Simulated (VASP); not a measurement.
# VASP 6.6.1 run: MgTe

INCAR

```
NELM = 85
SIGMA = 0.02
EDIFF = 1E-7
ENCUT = 520
IVDW = 12
LASPH = .TRUE.
PREC = Accurate
IBRION = -1
LREAL = .FALSE.
ISMEAR = -1
GGA = PE
ISYM = 3
NBANDS = 11
LCHARG = .FALSE.
LWAVE = .FALSE.
NSW = 0
ISIF = 2
```

KPOINTS

```
KPOINTS created by Atomic Simulation Environment
0
Gamma
8 8 8
0 0 0
```

POSCAR

```
Mg Te
 1.0000000000000000
     0.0382353477000000    3.2390157776000001    3.2390157776000001
     3.2390157776000001    0.0382353477000000    3.2390157776000001
     3.2390157776000001    3.2390157776000001    0.0382353477000000
 Mg  Te
   1   1
Cartesian
  0.0072194403568194  0.0072194403568194  0.0072194403568194
  1.6218472853681809  1.6218472853681809  1.6218472853681809
```

The recommended PBE PAW datasets give the neutral cell 8 valence electrons.

Command

```
mpirun -np 1 vasp_std
```

Problem. Predict the outcome of this run.

Solution. VASP stopped with an error.

OSZICAR

```
N       E                     dE             d eps       ncg     rms          rms(c)
DAV:   1     0.226111011777E+02    0.22611E+02   -0.29281E+03  1430   0.544E+02
DAV:   2    -0.500412582652E+01   -0.27615E+02   -0.26645E+02  1744   0.813E+01
DAV:   3    -0.656216778003E+01   -0.15580E+01   -0.15555E+01  1794   0.212E+01
DAV:   4    -0.658577278337E+01   -0.23605E-01   -0.23604E-01  1682   0.311E+00
DAV:   5    -0.658636079990E+01   -0.58802E-03   -0.58801E-03  1798   0.456E-01
```

Standard output (part)

```
POSCAR found type information on POSCAR MgTe
 POSCAR found :  2 types and       2 ions
 LDA part: xc-table for (Slater+PW92), standard interpolation
 POSCAR, INCAR and KPOINTS ok, starting setup
 WAVECAR not read
 entering main loop
|                     _     ____    _    _    _____     _                     |
|                    | |   | |_) | | |  | | | |  __    | |                    |
|                    |_|   |  _ <  | |  | | | | |_ |   |_|                    |
|                     _    | |_) | | |__| | | |__| |    _                     |
|     internal error in CHECK_FULL_KPOINTS: KPOINTS_FULL not properly         |
|     initialised                                                             |
|     If you are not a developer, you should not encounter this problem.      |
|     Please submit a bug report.                                             |
```

Cost: the VASP run behind this (2 atoms in its input) lasted 13 s of wall time on one MPI rank of Intel Xeon Platinum 8488C. The host was shared, so the time is rough.
